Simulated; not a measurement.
# LaAs: a single-point run

Wanted: a converged single-point run for LaAs, and a check of what comes out. The structure is shown as the input types it.

Method: density functional or hybrid calculation with the settings of its input, plane waves (as first typed).

4 further runs of the same task are left out: 1 for a known fault of the program, 3 that didn't finish.

## Step 1: The starting structure

The structure is cubic, space group Fm-3m (No. 225). Conventional cell: a = 6.204 Å, b = 6.204 Å, c = 6.204 Å, α = 90.00°, β = 90.00°, γ = 90.00°. Around La (site symmetry m-3m) lie 6 As at 3.10 Å. As (site symmetry m-3m) is surrounded by 6 La at 3.10 Å.

Coordinates:

```cif
data_structure
_symmetry_space_group_name_H-M 'P 1'
_symmetry_Int_Tables_number 1
_cell_length_a 4.3869
_cell_length_b 4.3869
_cell_length_c 4.3869
_cell_angle_alpha 60.000
_cell_angle_beta 60.000
_cell_angle_gamma 60.000
_cell_volume 59.70
loop_
_atom_site_label
_atom_site_type_symbol
_atom_site_fract_x
_atom_site_fract_y
_atom_site_fract_z
_atom_site_occupancy
La1 La 0.00000 0.00000 0.00000 1
As1 As 0.50000 0.50000 0.50000 1
```

## Step 2: The calculation

File input.yaml:

```yaml
crystal:
  lattice:
    - [0.0, 3.1020290133, 3.1020290133]
    - [3.1020290133, 0.0, 3.1020290133]
    - [3.1020290133, 3.1020290133, 0.0]
  atoms:
    - { symbol: La, position: [0.0, 0.0, 0.0] }
    - { symbol: As, position: [0.5, 0.5, 0.5] }
kpoints:
  mp_grid: { grid: [6, 6, 6] }
hamiltonian:
  xc: pbesol
scf:
  occupations: { method: fermi_dirac, width: 0.02 }
  n_extra_bands: 4
  max_iter: 58
output:
  forces: true
  stress: true
  eigenvalues: true
basis:
  ecutwfc: 160
```

Command:

```console
> dft run input.yaml --threads 4 --pin off --max-ram 3686MiB --backend cpu --events-out ev --progress --plain --runs-dir out
```

What happens when this is run?

This run ends as converged, with warnings (cutoff below recommended). Its log warns: «basis.ecutwfc = 160 eV is below the records' recommended 420 eV ...»

In the input, basis.ecutwfc is 160. With so few plane waves the basis is incomplete by a wide margin. The potentials' recommended cutoff is 420 eV.

Run again and compare: delete basis.ecutwfc (the default then holds).

Cost: of two timed runs behind this (inputs of 2 atoms), the shorter took 0.69 s of wall time and the longer 0.94 s, on 4 threads (processor not recorded). For example: PBEsol single point, 0.94 s. The program was a development build.
